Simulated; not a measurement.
Level of theory: DFT PBE, scalar-relativistic, plane waves, PAW. Settings: cutoff 420 eV, Γ-centred meshes spaced at most about 0.3 Å⁻¹, and about 0.25 Å⁻¹ or finer for metals (2π included), Gaussian smearing. Spin is collinear in cells that carry moments; the others ran without spin or lost their moments.

All energies are static (0 K, no zero-point motion).

Two forms of TiWSe3 were relaxed alike.

A. (parallel moments up to 3.6 μB, with smaller opposite ones on Se)

```yaml
crystal:
  lattice:
    - [4.88770, 0.00000, 0.00000]
    - [0.00000, 4.88770, 0.00000]
    - [0.00000, 0.00000, 4.88770]
  atoms:
    - { symbol: Ti, position: [0.50000, 0.50000, 0.50000] }
    - { symbol: W, position: [0.00000, 0.00000, 0.00000] }
    - { symbol: Se, position: [0.50000, 0.50000, 0.00000] }
    - { symbol: Se, position: [0.00000, 0.50000, 0.50000] }
    - { symbol: Se, position: [0.50000, 0.00000, 0.50000] }
```

B. (no moments)

```yaml
crystal:
  lattice:
    - [4.79229, 0.00000, 0.00000]
    - [0.00000, 4.79229, 0.00000]
    - [0.00000, 0.00000, 4.79229]
  atoms:
    - { symbol: Ti, position: [0.00000, 0.00000, 0.00000] }
    - { symbol: W, position: [0.50000, 0.50000, 0.50000] }
    - { symbol: Se, position: [0.50000, 0.00000, 0.00000] }
    - { symbol: Se, position: [0.00000, 0.50000, 0.00000] }
    - { symbol: Se, position: [0.00000, 0.00000, 0.50000] }
```

Question: Which magnetic state is lower, and by how much?

Answer: A is lower, by 195 meV/atom. The two are one arrangement of atoms in two magnetic states, so this is the energy between those states, with the strain that each brings. A has the cubic perovskite type, space group Pm-3m (No. 221), 23.4 Å³/atom and no gap on its mesh; B has the cubic perovskite type, space group Pm-3m (No. 221), 22.0 Å³/atom and no gap. The lower one is the more open, so pressure narrows the difference. Even the lower one lies +0.66 eV/atom against the reference forms of the elements (uncorrected), so neither is stable at this level. In A, Ti is surrounded by 6 Se at 2.44 Å; W has 12 Se at 3.46 Å; Se has 2 Ti at 2.44 Å, 4 W at 3.46 Å and 8 Se at 3.46 Å. In B, around Ti lie 6 Se at 2.40 Å; W has 12 Se at 3.39 Å; around Se lie 2 Ti at 2.40 Å, 4 W at 3.39 Å and 8 Se at 3.39 Å. Both come from invented guesses. The lowest form computed isn't among them: it has space group P4mm (No. 99), 23.5 Å³/atom and lies 0.64 eV/atom below the best shown.

Spin–orbit coupling, which can matter for W, is left out. Another magnetic order may lie lower.
